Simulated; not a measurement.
**¹¹⁹Sn Mössbauer parameters in SnS under strain**

Cell: a structure deposited in the COD, relaxed with PBE at fixed cell and then changed (z stretched by 2 %, ions relaxed).

```
Sn S
1.0
    11.32000    0.00000    0.00000
     0.00000    4.05000    0.00000
     0.00000    0.00000    4.32684
Sn S
4 4
Cartesian
  1.3636 1.0125 0.5151
  4.2964 3.0375 2.6786
  7.0236 1.0125 1.6483
  9.9564 3.0375 3.8117
  9.6387 1.0125 2.0628
  7.3413 3.0375 4.2262
  3.9787 1.0125 0.1006
  1.6813 3.0375 2.2641
```

Atom numbers follow the list; atoms alike are taken as one site, whose name carries the number of the first.

The numbers come from a DFT calculation (PBE, plane waves and PAW, scalar-relativistic, 420 eV cutoff, Γ-centred 4×11×10 k-points, Fermi–Dirac smearing 0.02 eV).

Isomer shifts (against SnO₂) follow from the electron density at the nucleus, δ = α(ρ − ρ₀), with α = 0.099 mm s⁻¹ a₀³ and ρ₀ = 183191.44 a₀⁻³ from a line fitted to 8 measured compounds at this level of theory (rms miss 0.12 mm/s). ΔE_Q = ½eQV_zz(1 + η²/3)^½ with Q = -0.132 b for the 23.9 keV state.

Question: What would the ¹¹⁹Sn spectrum's parameters be?

Answer: 

| site | atoms | first shell | ρ − ρ₀ (a₀⁻³) | δ (mm/s) | ΔE_Q (mm/s) | η |
| --- | --- | --- | --- | --- | --- | --- |
| Sn | 1, 2, 3, 4 | 3 S at 2.65–2.69 Å; also 2 S at 3.29 Å | 33.8 | 3.34 | 0.95 | 0.30 |

The shift of Sn is typical of Sn(II), and the large splitting points to a stereochemically active lone pair.

Without spin–orbit coupling (the program notes it for Sn) the gradients can shift by some per cent, and by up to a factor of two, as the program warns. Shifts outside the range of the fitted compounds (-0.5 to 3.2 mm/s for Sn) are extrapolations.

Run time: the run behind this (8 atoms in its input) took 3.2 min (wall time) on one thread of Intel Xeon Platinum 8488C (Sapphire Rapids), with a peak memory of 1.1 GiB. The command was `dft run input.yaml --threads 1 --pin off --max-ram 3072MiB --backend cpu --events-out ev --progress --plain --runs-dir out`. The host was shared with other jobs. The program was a development build.
